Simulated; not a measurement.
## Polymorphs of Ge₇I

Level of theory: DFT PBE, scalar-relativistic, plane waves, PAW. All cells share a 420 eV cutoff and Γ-centred k meshes spaced at most about 0.3 Å⁻¹ (about 0.25 or finer for metals, 2π included). No spin polarisation.

Formation energies are uncorrected and refer to the elements' standard structures at the same level.

These are static total energies at zero pressure. Larger cells and other orderings weren't all tried, so the list isn't exhaustive. These runs have no spin–orbit coupling, which can matter for I. The reference form of I is held partly by dispersion forces, which this level lacks.

Invented guesses were relaxed alike, and ends that match in structure were merged. ΔE counts from the first row. Coordination counts Ge atoms around I (those within 1.25 times the shortest such distance or 1.15 times the sum of covalent radii; a plus sign parts nearer from farther groups; the shortest distance is added where it is long for a bond). The ends were matched against large subsets of the Crystallography Open Database and the Materials Project, so a missing match doesn't prove that a structure is unreported.

```json
{"#": "1", "reached from": "random cell", "type and space group": "R-3m (No. 166)", "atoms": "8", "Å³/atom": "25.8", "coordination": "I 2+12 from 3.3 Å", "ΔE (meV/atom)": "0", "gap on mesh (eV)": "0.00", "in databases": "no match"}
{"#": "2", "reached from": "Mg7Al type (P-6m2)", "type and space group": "P-6m2 (No. 187)", "atoms": "8", "Å³/atom": "22.3", "coordination": "I 12 from 3.2 Å", "ΔE (meV/atom)": "203", "gap on mesh (eV)": "0.00", "in databases": "no match"}
{"#": "3", "reached from": "random cell", "type and space group": "Fm-3m (No. 225)", "atoms": "8", "Å³/atom": "21.7", "coordination": "I 12 from 3.1 Å", "ΔE (meV/atom)": "265", "gap on mesh (eV)": "0.00", "in databases": "no match"}
{"#": "4", "reached from": "random cell", "type and space group": "Pm-3m (No. 221)", "atoms": "8", "Å³/atom": "54.4", "coordination": "I 24+8 from 5.5 Å", "ΔE (meV/atom)": "919", "gap on mesh (eV)": "0.00", "in databases": "no match"}
```

The lowest: Space group R-3m (No. 166), trigonal, a = 10.457 Å, c = 6.549 Å. Ge on a site of symmetry 2 has 2 Ge at 2.55 Å and 3 Ge at 2.72 Å; around Ge on a site of symmetry -3m lie 6 Ge at 2.72 Å and 2 I at 3.27 Å; I has 2 Ge at 3.27 Å and 12 Ge at 4.07 Å. Its energy over the elements is +0.23 eV/atom. It can't be a ground state, since the elements alone are lower. An observed structure of this formula, if there is one, may be missing.

```xyz
8
Lattice="5.2285 3.0187 2.1829 -5.2285 3.0187 2.1829 0.0000 -6.0373 2.1829" Properties=species:S:1:pos:R:3 pbc="T T T"
Ge   -2.7218    0.0000    3.2744
Ge    1.3609   -2.3572    3.2744
Ge    1.3609    2.3572    3.2744
Ge    2.7218    0.0000    3.2744
Ge   -1.3609    2.3572    3.2744
Ge   -1.3609   -2.3572    3.2744
Ge    0.0000    0.0000    3.2744
I     0.0000    0.0000    0.0000
```

The second: Space group P-6m2 (No. 187), hexagonal, a = 6.416 Å, c = 4.994 Å. Around Ge on a site of symmetry mm2 lie 8 Ge at 2.90–3.10 Å, 2 I at 3.21 Å and 2 Ge at 3.52 Å; around Ge on a second site of symmetry mm2 lie 2 Ge at 2.69 Å, 6 Ge at 3.10–3.22 Å and 2 I at 3.29 Å; Ge on a site of symmetry -6m2 has 6 Ge at 3.01 Å and 6 Ge at 3.22 Å; I is surrounded by 12 Ge at 3.21–3.29 Å. Counting Ge atoms around I, the first has I 2+12 from 3.3 Å and the second has I 12 from 3.2 Å. The first holds Ge–Ge chains (shortest 2.55 Å); in the second the shortest Ge–Ge distance is 2.69 Å, near bonding range too. Cells relaxed within their symmetry can be saddle points.

```cif
data_structure
_symmetry_space_group_name_H-M 'P-6m2'
_symmetry_Int_Tables_number 187
_cell_length_a 6.4165
_cell_length_b 6.4165
_cell_length_c 4.9939
_cell_angle_alpha 90.000
_cell_angle_beta 90.000
_cell_angle_gamma 120.000
_cell_volume 178.06
loop_
_atom_site_label
_atom_site_type_symbol
_atom_site_symmetry_multiplicity
_atom_site_Wyckoff_symbol
_atom_site_fract_x
_atom_site_fract_y
_atom_site_fract_z
_atom_site_occupancy
Ge1 Ge 3 j 0.96764 0.48382 0.00000 1
Ge2 Ge 3 k 0.19336 0.80664 0.50000 1
Ge3 Ge 1 f 0.66667 0.33333 0.50000 1
I1 I 1 a 0.00000 0.00000 0.00000 1
```

Some structure types and database cells were kept out of the candidates from the start, so a known form may be missing.
